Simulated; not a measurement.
**Ga started on an As site in zincblende GaAs, 64 atoms, charge 0**

All numbers come from an electronic-structure code (PAW, plane waves, no spin–orbit coupling) at the single k point (¼, ¼, ¼) without its symmetry partners. The atoms were relaxed with PBEsol in a fixed cell; other functionals are single points on those atoms unless said otherwise. The valence top and gap of the host come from its small cell on a dense mesh, with the band extrema sought between the mesh points, lined up by the mean potential, PBEsol gap 0.42 eV, r²SCAN gap 0.99 eV.

Cell: a = 11.320 Å, b = 11.320 Å, c = 11.320 Å, α = 90.00°, β = 90.00°, γ = 90.00°.

Nearest atoms after relaxation, from the placed atom (for vacancies from the middle of the vacant sites): Ga at 2.36 Å, Ga at 2.37 Å, Ga at 2.52 Å, Ga at 2.53 Å.

Chemical potentials μ are those of reference phases of the elements at zero temperature by the same functional (the usual solids, diamond for C, grey Sn, and the molecules H2, N2, O2, F2, Cl2, Br2 and S8).

| functional | E(defect) − E(host) − Σ nμ + q·E_VBM (eV) | monopole (eV) | alignment (eV) | formation energy at E_F = VBM (eV) | moment (μB) | wall time, shared host |
| --- | --- | --- | --- | --- | --- | --- |
| PBEsol | 2.03 | 0.00 | 0.00 | 2.03 | 0 (no spin) | 11 s on NVIDIA H100 (relaxation) |
| r²SCAN | 2.44 | 0.00 | 0.00 | 2.44 | 0 (no spin) | 7.6 s on NVIDIA H100 |

r²SCAN one-electron levels near the gap (the ten most localised at most), from the host's valence top:

| level (eV) | spin | filling | atoms sharing it | element of the atom with most weight |
| --- | --- | --- | --- | --- |
| 0.08 | both | 2.00 | 20.7 | spread |
| 0.33 | both | 0.00 | 15.1 | Ga |

The runs had no spin polarisation though PBEsol leaves holes or close levels at the Fermi level; a state of higher spin may be lower.

All elements are taken at their own reference at once; growth conditions shift these energies, within the limits that competing phases set.

One k point and a cell of this size can leave errors of several tenths of an eV in such numbers.
